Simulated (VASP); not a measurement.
A run of VASP 6.6.1:

INCAR

```
SYSTEM = Rh
PREC = Accurate
ENCUT = 520
EDIFF = 1E-6
ISMEAR = 1
SIGMA = 0.1
LREAL = .False.
LASPH = .True.
NELM = 60
ALGO = Normal
ISIF = 2
LWAVE = .False.
LCHARG = .False.
GGA = PE
KPAR = 4
```

KPOINTS

```
regular mesh
0
Gamma
  6 6 1
  0 0 0
```

File POSCAR:

```
Rh                                      
1.0
    2.7076391100      0.0000000000      0.0000000000
   -1.3538195600      2.3448842800      0.0000000000
    0.0000000000      0.0000000000     26.5491681575
  Rh            
    12
Direct
     0.0000000000000000    1.0000000000000000    0.0000000000000000
     0.3333330000000032    0.6666669999999968    0.0835563612617255
     0.6666669999999968    0.3333330000000032    0.1665940551079159
     1.0000000000000000    0.0000000000000000    0.2500000400000033
     0.3333330000000032    0.6666669999999968    0.3334060148920827
     0.6666669999999968    0.3333330000000032    0.4164437187382740
     1.0000000000000000    0.0000000000000000    0.5000000799999995
     0.6666669999999968    0.3333330000000032    0.5835564312617313
     0.3333330000000032    0.6666669999999968    0.6665941351079155
     1.0000000000000000    0.0000000000000000    0.7500001100000020
     0.6666669999999968    0.3333330000000032    0.8334060948920822
     0.3333330000000032    0.6666669999999968    0.9164437987382735
```

Potentials or basis: VASP PAW PBE potentials, release 64 (Rh_pv).

The run is started by

```sh
$ cat potpaw_PBE.64/Rh_pv/POTCAR > POTCAR
$ mpirun -np 4 vasp_std > vasp.out
```

Hardware: 4 MPI ranks on Intel(R) Xeon(R) Platinum 8375C CPU @ 2.90GHz (Ice Lake), on a shared host.

**Question.** Estimate the wall time of this run.

**Answer.** It took 60 s on 4 MPI ranks on Intel(R) Xeon(R) Platinum 8375C CPU @ 2.90GHz (Ice Lake), on a shared host, peak memory 0.3 GiB a rank. Counts: scf iterations 21, k points 7.
